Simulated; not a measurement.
Kick test of a cell of BPt

The cell was found from a structure generator's guess, not taken from experiment.

Level of theory: DFT PBE, scalar-relativistic, plane waves, PAW. Settings: cutoff 420 eV, Γ-centred mesh 24×24×24 on the computed 2-atom cell, Gaussian smearing of 0.10 eV; no spin polarisation.

The cell below (2 atoms, space group Fm-3m (No. 225)) is relaxed within its symmetry.

```cif
data_structure
_symmetry_space_group_name_H-M 'P 1'
_symmetry_Int_Tables_number 1
_cell_length_a 3.2047
_cell_length_b 3.2047
_cell_length_c 3.2047
_cell_angle_alpha 119.998
_cell_angle_beta 119.998
_cell_angle_gamma 90.004
_cell_volume 23.27
loop_
_atom_site_label
_atom_site_type_symbol
_atom_site_fract_x
_atom_site_fract_y
_atom_site_fract_z
_atom_site_occupancy
B1 B 0.50000 0.50000 0.00000 1
Pt1 Pt 0.00000 0.00000 0.00000 1
```

For the test a repeat of it with 4 atoms (edges 3.20, 3.20, 4.53 Å) was strained at random (σ = 1.5 % a component), the atoms were moved at random (σ = 0.05 Å), and all was relaxed again on a coarse 6×6×6 mesh (in the run’s order of axes) with 0.20 eV smearing, with no symmetry imposed.

Spin–orbit coupling, which can matter for Pt, is left out. The cell is a metal run without spin; a magnetic state may lie lower.

Q: Does it come back?

A: It doesn't return. The energy falls by 382 meV/atom on that mesh, the volume changes by 0.8 %, and the end has space group C2 (No. 5) at a loose tolerance. Relaxed again on a 14×14×12 mesh with 0.10 eV smearing, the new structure lies 384 meV/atom below the first (mesh in the axes of the run's cell; the cell below is made exact in the group named). Space group C2 (No. 5), monoclinic, a = 4.275 Å, b = 5.257 Å, c = 4.293 Å, β = 103.7°. B is surrounded by 1 B at 1.84 Å and 5 Pt at 2.17–2.27 Å; Pt is surrounded by 5 B at 2.17–2.27 Å.

```
B Pt
1.0
     2.13735   -2.62872    0.00000
     2.13735    2.62872    0.00000
    -1.01740    0.00000    4.17105
B Pt
2 2
Direct
  0.87521 0.47332 0.67397
  0.52668 0.12479 0.32603
  0.09717 0.49901 0.20380
  0.50099 0.90283 0.79620
```

Wall times, where recorded: PBE single point (4 atoms), 1.6 s; PBE cell relaxation (3 runs, 2 to 4 atoms), 68 s to 2.9 min each. They ran on one thread of Intel Xeon 6975P-C (Granite Rapids). Launch command: `dft run input.yaml --threads 1 --pin off --max-ram 2560MiB --backend cpu --events-out ev --progress --plain --runs-dir out`. This isn't a like-for-like benchmark. The hosts were shared, so the times are rough. The program was a development build.
